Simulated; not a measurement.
The elements of this relaxed trial crystal are hidden behind letters.

```
lattice vectors (Å)
  -1.6490    1.6490    7.0963
   1.6490   -1.6490    7.0963
   1.6490    1.6490   -7.0963
fractional positions
X 0.0000 0.0000 0.0000
X 0.3224 0.3224 0.0000
X 0.6776 0.6776 0.0000
Z 0.5837 0.0837 0.5000
Z 0.0837 0.5837 0.5000
Z 0.4163 0.9163 0.5000
Z 0.9163 0.4163 0.5000
```

The calculation used DFT PBE, scalar-relativistic, plane waves, PAW. Plane waves to 420 eV, a 14×14×14 mesh through Γ for the 7-atom cell and 0.10 eV Gaussian smearing; no spin polarisation.

- Space group: I4/mmm (No. 139)
- Conventional cell: a = 3.298 Å, c = 14.193 Å
- Volume per atom: 11.03 Å³
- Density: 11.61 g/cm³
- Energy over the elements: −0.41 eV/atom
- Gap on the 14×14×14 mesh of the 7-atom cell: 0 eV (a metal)

Energies are uncorrected and count from the elements' standard states at the same level.

Problem. X is a d-block element of period 6 and Z is an s-block element of period 1. Which elements are they?

Solution. X = Hf, Z = H, so the formula is Hf3H4. Density times volume gives a mean mass of 11.61 × 11.03/1.6605 = 77.1 u per atom, and this set has 77.1 u. Among the elements that the hints allow, noble gases aside, only these give it. Around Hf on a site of symmetry 4/mmm lie 8 H at 2.03 Å; Hf on a site of symmetry 4mm has 4 H at 2.12 Å and 4 Hf at 3.11 Å; around H lie 4 Hf at 2.03–2.12 Å and 5 H at 2.33–2.37 Å.

Spin–orbit coupling, which can matter for Hf, is left out. A structure relaxed within its symmetry needn't be a true minimum.

Of two of the runs behind this (PBE cell relaxation; inputs of 7 atoms), the shorter took 57 s of wall time and the longer 5.7 min, on one thread of Arm Neoverse V1. Launch command: `dft run input.yaml --threads 1 --pin off --max-ram 2560MiB --backend cpu --events-out ev --progress --plain --runs-dir out`. The hosts were shared, so the times are rough. The program was a development build.
